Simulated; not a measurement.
## An added O started as a split pair with an O atom in rutile TiO2, 73 atoms, charge 0

All numbers come from an electronic-structure code (PAW, plane waves, no spin–orbit coupling) at the single k point (¼, ¼, ¼) without its symmetry partners. The atoms were relaxed with PBEsol in a fixed cell; other functionals are single points on those atoms unless said otherwise. The valence top and gap of the host come from its small cell on a dense mesh, with the band extrema sought between the mesh points, lined up by the mean potential, PBEsol gap 1.87 eV, HSE06 gap 3.40 eV.

Cell: a = 9.183 Å, b = 9.183 Å, c = 8.817 Å, α = 90.00°, β = 90.00°, γ = 90.00°.

Nearest atoms after relaxation, from the placed atom (for vacancies from the middle of the vacant sites): O at 1.43 Å, Ti at 2.05 Å, Ti at 2.07 Å, Ti at 2.28 Å, O at 2.42 Å, O at 2.45 Å, O at 2.57 Å, O at 2.58 Å.

Chemical potentials μ are those of reference phases of the elements at zero temperature by the same functional (the usual solids, diamond for C, grey Sn, and the molecules H2, N2, O2, F2, Cl2, Br2 and S8).

```csv
functional,E(defect) − E(host) − Σ nμ + q·E_VBM (eV),monopole (eV),alignment (eV),formation energy at E_F = VBM (eV),moment (μB),"wall time, shared host"
PBEsol,1.73,0.00,0.00,1.73,0 (no spin),9.7 s on NVIDIA GB200 (relaxation)
```

Question: Estimate the formation energy and moment that HSE06 gives on these atoms.

Answer: 2.39 eV at E_F = VBM, moment 0 (no spin).

HSE06 one-electron levels near the gap (the ten most localised at most), from the host's valence top:

```
level (eV)  spin  filling  atoms sharing it  element of the atom with most weight
     -0.18  both     2.00              48.9                                spread
      3.60  both     0.00              14.6                                    Ti
      3.65  both     0.00              22.0                                spread
      3.68  both     0.00              23.4                                spread
```

All elements are taken at their own reference at once; growth conditions shift these energies, within the limits that competing phases set.

One k point and a cell of this size can leave errors of several tenths of an eV in such numbers.
